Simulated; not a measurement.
A generator proposed this cell of KBe4I.

```cif
data_structure
_symmetry_space_group_name_H-M 'P 1'
_symmetry_Int_Tables_number 1
_cell_length_a 4.2437
_cell_length_b 4.2437
_cell_length_c 7.8922
_cell_angle_alpha 90.000
_cell_angle_beta 90.000
_cell_angle_gamma 120.000
_cell_volume 123.09
loop_
_atom_site_label
_atom_site_type_symbol
_atom_site_fract_x
_atom_site_fract_y
_atom_site_fract_z
_atom_site_occupancy
K1 K 0.00000 0.00000 0.50000 1
Be1 Be 0.33333 0.66667 0.50000 1
Be2 Be 0.66667 0.33333 0.50000 1
Be3 Be 0.33333 0.66667 0.00000 1
Be4 Be 0.66667 0.33333 0.00000 1
I1 I 0.00000 0.00000 0.00000 1
```

All numbers below come from DFT PBE, scalar-relativistic, plane waves, PAW. Cutoff 420 eV; k points 6×6×2 on the computed 6-atom cell (Γ-centred); Gaussian smearing, width 0.10 eV; no spin polarisation.

Energies over the elements count from the elements' standard structures at the same level, with no fitted energy shifts.

Task: What does a single point on this coarse mesh give?

Result: The pressure is 11.0 GPa (the mean over three directions, positive in compression), the largest force is 0.00 eV/Å (symmetry fixes the atoms), and the energy is +1.86 eV/atom against the elements. The shortest distance is 2.45 Å.

Task: Is it a good guess?

Result: A rough one: relaxing gains about 0.49 eV/atom (the start's value is from the coarse mesh, so the gain is rough) in 20 ionic steps and ends at +1.38 eV/atom on the finer mesh. The symmetry stays P6/mmm (No. 191). The volume per atom shrinks by 1.1 %, from 20.5 to 20.3 Å³. The shortest distance goes from 2.45 Å (Be–I, K–Be and Be–Be) to 2.84 Å (Be–I, K–Be and Be–Be). The ratio c/a of the conventional cell changes by a factor of 0.64. Conventional cell: a = 4.917 Å, c = 5.816 Å. Around K lie 6 Be at 2.84 Å and 2 I at 2.91 Å; Be on its first site is surrounded by 3 K at 2.84 Å and 5 Be at 2.84–2.91 Å; around I lie 6 Be at 2.84 Å and 2 K at 2.91 Å; 1 more site not described.

The last run used a 12×12×8 mesh (in the run's order of axes) for its 6-atom cell and Gaussian smearing of 0.10 eV. Spin–orbit coupling, which can matter for I, is left out. The reference form of I is held partly by dispersion forces, which this level lacks. The relaxation can't lower the symmetry of the start, and the grade says only how near the guess is to its own end. Symmetry constrained the relaxation, so the result can be a saddle point. Another cell of KBe4I relaxed alike, in Pmn2_1, lies 1.15 eV/atom lower, so this cell isn't the stable form at this level.

Wall times, where recorded: PBE single point (6 atoms), 0.86 s; PBE cell relaxation (5 runs, 6 to 12 atoms), 4.2 s to 6.4 min each. They ran on one thread of AMD EPYC 9R45 (Zen 5). Launch command: `dft run input.yaml --threads 1 --pin off --max-ram 2560MiB --backend cpu --events-out ev --progress --plain --runs-dir out`. Each time covers all that its run computed. The hosts were shared with other jobs. The program was a development build.
